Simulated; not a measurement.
## Be, bcc: geometry optimisation

Computed with DFT, r2SCAN, plane waves (500 eV) with PAW, scalar-relativistic. (PAW data from PBE, frozen cores regenerated.)

k-point mesh 17×17×17, Fermi-Dirac smearing 0.1 eV, no spin polarisation. Cell and atoms relax.

Starting structure:

```yaml
crystal:
  lattice:
    - [-1.2658080948, 1.2658080948, 1.2658080948]
    - [1.2658080948, -1.2658080948, 1.2658080948]
    - [1.2658080948, 1.2658080948, -1.2658080948]
  atoms:
    - { symbol: Be, position: [0.0, 0.0, 0.0] }
hamiltonian:
  xc: r2scan
  pseudopotentials:
    kind: paw
    paw:
      Be: "pseudopotentials/Be.paw"
basis:
  ecutwfc: 500
  fft_grid_basis: typed
kpoints:
  mp_grid: { grid: [17, 17, 17], shift: [0, 0, 0] }
magnetization:
  spin_polarized: false
scf:
  occupations: { method: fermi_dirac, width: 0.1 }
relax:
  max_steps: 60
  f_tol: 0.01
  cell: {}
output:
  write_density: true
  write_potential: true
  elf: true
  volumetric_format: npy
```

What cell does the relaxation end in?

Im-3m with a = 2.502 Å; 7.83 Å³ per atom against 8.11 at the start (-3.5 %).

How much energy does the relaxation gain?

3.8 meV per atom.

Timing: the r2SCAN relaxation behind this took 9.8 s of wall time on one thread of Intel Xeon Platinum 8259CL (Skylake/Cascade Lake). Launch command: `dft run input.yaml --threads 1 --pin off --max-ram 3584MiB --backend cpu --events-out ev --progress --plain --runs-dir out`. The host was shared, and the program was a development build.
